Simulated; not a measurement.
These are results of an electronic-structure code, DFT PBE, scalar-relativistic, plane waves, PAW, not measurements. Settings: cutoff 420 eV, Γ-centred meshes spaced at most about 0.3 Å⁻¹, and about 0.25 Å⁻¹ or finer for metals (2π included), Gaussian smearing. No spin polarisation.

Temperature and zero-point effects are left out.

Question: Order these relaxed structures of Hg₃IrN₂ by energy, lowest first, with the energy over the lowest of them.
A.

```
Hg Ir N
1.0
     5.91066    0.00000    0.00000
    -2.95533    5.11878    0.00000
     0.00000    0.00000    4.94523
Hg Ir N
3 1 2
Direct
  0.50000 0.00000 0.00000
  0.00000 0.50000 0.00000
  0.50000 0.50000 0.00000
  0.00000 0.00000 0.00000
  0.00000 0.00000 0.61534
  0.00000 0.00000 0.38466
```

B.

```
Hg Ir N
1.0
     5.32294    0.00000    0.00000
    -2.66147    4.60980    0.00000
     0.00000    0.00000    5.50842
Hg Ir N
3 1 2
Direct
  0.00000 0.00000 0.00000
  0.33333 0.66667 0.50000
  0.33333 0.66667 0.00000
  0.00000 0.00000 0.50000
  0.66667 0.33333 0.60113
  0.66667 0.33333 0.39887
```

Answer: A (0 meV/atom), B (544 meV/atom). Forms: A P6/mmm; B P-6m2. Counting N atoms around Hg and Ir (those within 1.25 times the shortest such distance or 1.15 times the sum of covalent radii; a plus sign parts nearer from farther groups; the shortest distance is added where it is long for a bond; a slash parts the counts of unlike sites): A has Hg 4+4 from 3.5 Å, Ir 2; B has Hg 6 from 3.1 Å/6+6 from 3.8 Å, Ir 6 from 3.1 Å. A holds N–N pairs (shortest 1.14 Å); B holds N–N pairs as short as in free N₂ molecules (shortest 1.11 Å). Both come from invented guesses. The lowest form computed isn't among them: it has space group P4/mmm (No. 123), 24.6 Å³/atom and lies 110 meV/atom below the best shown. Even the lowest of the cells shown lies +0.21 eV/atom against the elements.

Spin–orbit coupling, which can matter for Hg and Ir, is left out. A magnetic state wasn't ruled out in cells without spin, among them P6/mmm, P-6m2. Cells relaxed within their symmetry can be saddle points. Some types were kept out of the candidates beforehand, so the set may lack a known form.
